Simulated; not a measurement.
GaB3Sb4 as one 8-atom ordering (Amm2) on the zincblende lattice was put through the program (plane waves). The cell was relaxed beforehand with r2SCAN.

The cell given to it:
```
B Ga Sb
1.0
     3.85809    0.00000    0.00000
     0.00000    3.88547    5.50886
     0.00000   -3.88547    5.50886
B Ga Sb
3 1 4
Direct
  0.00000 0.99833 0.99833
  0.50000 0.99818 0.50300
  0.50000 0.50300 0.99818
  0.00000 0.49853 0.49853
  0.50000 0.12436 0.12436
  0.00000 0.10253 0.63325
  0.00000 0.63325 0.10253
  0.50000 0.64182 0.64182
```

Abridged output:
```
scf.n_extra_bands = 6 over 41 filled bands (N_el = 82.0): the run solves 47 bands
Pseudopotential: B, paw, valence charge 3, recommended cutoff 500 eV
Pseudopotential: Ga, paw, valence charge 13, recommended cutoff 500 eV
Pseudopotential: Sb, paw, valence charge 15, recommended cutoff 500 eV
Crystal: 8 atoms, lattice volume = 165.161 Å³
Basis set: ecut = 500 eV, 4201 PW (Γ)
Bands: 47, of which v1, the nominal top of the filled ones, is band 41 counted from 1 (40 counted from 0)
Symmetry: 4 space group operations
Space group: Amm2 (ITA 38)
k-points: 28 of 96 (time reversal used)
preconditioner: auto → Resta (q_TF=auto, 2.428 Å⁻¹)  ε∞=3.9  [σ=0.020 eV  ℏωp=18.7 eV]
SCF 1 converged in 8 iterations: F = -30253.836680 eV  dr2 = 1.89e-8
NSCF: frozen V_eff on 9 k-points
SCF converged after 8 iterations
Free energy (F): -30253.836680 eV
Internal energy: -30253.836245 eV  (E = F + TS)
E sigma→0 (E₀):  -30253.836463 eV
Entropy (-TS):   -0.000434 eV (-0.054 meV/atom)
Fermi energy:    10.080404 eV
--- Per-component energies (eV) ---
  E_band       = -756.098623
  E_kinetic    = 1077.693397
  E_local      = -8846.512742
  E_nonlocal   = 1919.638043
  E_hartree    = 4059.654597
  E_xc         = -662.492773
  E_vxc        = -588.497797
  E_paw        = -20658.764547
  E_vpaw       = -2473.505369
  E_vtau       = 35.784978
  E_ewald      = -7144.367923
  E_core_change = 1.315752
  E_smearing   = -0.000434
--- Forces (eV/Å), atoms counted from 1 ---
  atom   1  B       0.00000      0.00000      0.00053
  atom   2  B       0.00000      0.00225      0.00140
  atom   3  B       0.00000    -0.00225      0.00140
  atom   4  Ga      0.00000      0.00000    -0.00199
  atom   5  Sb      0.00000      0.00000    -0.00049
  atom   6  Sb      0.00000      0.00093      0.00036
  atom   7  Sb      0.00000    -0.00093      0.00036
  atom   8  Sb      0.00000      0.00000    -0.00157
--- Stress (GPa, compression-positive) ---
        0.002198       0.000000       0.000000
        0.000000       0.003425       0.000000
        0.000000       0.000000      -0.005046
  P = ⅓ Tr σ = 0.0002 GPa (0.002 kbar)
--- Band table (eV; the first three rows and the last of 28) ---
  k-point 0: bands = […, 7.7719, 7.9243, 8.2309, 9.6605, 9.6925, 10.0545, 10.2398, 10.6427, 10.7130, 11.0016, …]
  k-point 1: bands = […, 7.3519, 7.7712, 7.9853, 8.1655, 9.3190, 9.7073, 10.6715, 10.8060, 11.4821, 11.8388, …]
  k-point 2: bands = […, 6.5329, 6.9080, 8.1814, 8.2176, 8.9346, 9.3842, 10.8111, 11.2035, 11.3024, 12.3727, …]
  k-point 27: bands = […, 6.0162, 6.0264, 7.5245, 8.0059, 8.0830, 8.3852, 10.1064, 10.4022, 10.6659, 11.1117, …]
```

Levels at the listed points, from bands.tsv (eV from the Fermi energy, bands near the gap, counted from 0):
```tsv
# k_distance	band_36	band_37	band_38	band_39	band_40	band_41	band_42	band_43	band_44
# fermi_ev = 10.080404
# [0, 0, 0] at k_distance = 0.000000
# [0, 0.5, 0.5] at k_distance = 0.570280
# [0, 0.6256332863, 0.3743667137] at k_distance = 0.773441
# [0, 0.3743667137, -0.3743667137] at k_distance = 1.471299
# [0.5, 0, 0] at k_distance = 2.485971
# [0.5, 0.3743667137, -0.3743667137] at k_distance = 3.091358
# [0.5, 0.6256332863, 0.3743667137] at k_distance = 3.789216
# [0.5, 0.5, 0.5] at k_distance = 3.992377
# [0, 0.5, 0] at k_distance = 4.945166
# levels_relative_to = fermi_ev
0.000	-2.156	-1.849	-0.420	-0.388	-0.026	0.159	0.562	0.633	0.921
0.570	-3.270	-2.731	-2.606	-2.363	-1.247	0.709	0.742	1.807	2.112
0.773	-3.147	-3.028	-2.586	-2.414	-0.963	1.194	1.367	1.579	2.235
1.471	-3.147	-3.028	-2.586	-2.414	-0.963	1.194	1.367	1.579	2.235
2.486	-5.012	-4.843	-4.473	-2.617	-1.855	1.701	2.486	3.613	3.751
3.091	-4.033	-3.458	-2.788	-2.333	-2.264	0.445	0.687	1.196	1.422
3.789	-4.033	-3.458	-2.788	-2.333	-2.264	0.445	0.687	1.196	1.422
3.992	-4.054	-2.556	-2.074	-1.997	-1.695	0.026	0.322	0.585	1.031
4.945	-3.172	-1.899	-1.863	-1.146	-0.696	0.731	1.123	1.222	2.292
```
In order the rows are Γ, Y, C₀, Σ₀, Z, A₀, E₀, T, S.

Task: Which of these blocks stood in the input: relax, gw, phonons, dielectric, magnetization (spin_orbit)?

Result: None of them. A single point prints forces and stress when the output block asks for them.

Task: Which k mesh was typed?

Result: 6×4×4, Γ-centred. Other answers can fit too; this one was computed.

Task: How were the bands filled?

Result: With smearing of width σ = 0.02 eV (Fermi-Dirac in this run).

Task: Which functional?

Result: r2SCAN. The term E_vtau belongs to a meta-GGA, which reads the kinetic-energy density. There is no exchange loop, so no exact exchange. The stress vanishes on a cell relaxed with r2SCAN. Close relatives of this functional can't be ruled out from these lines alone.

The r2SCAN gap is indirect, 0.05 eV (Γ to T), below the direct gap of 0.19 eV at Γ. (With 0.02 eV of smearing so small a gap leaves both edges partly filled, and it could close between the points sampled.)

Command: `dft run input.yaml --threads 4 --pin off --max-ram 6451MiB --backend cpu --events-out ev --progress --plain --runs-dir out`. It took 15 s on 4 threads of Arm Neoverse V2, on a shared host; peak host memory 0.82 GiB.

No spin polarisation and no zero-point or thermal motion; the cell was built from a prototype and may be hypothetical.

Spin-orbit coupling is left out, which matters wherever the heavy atoms make up the band edges.
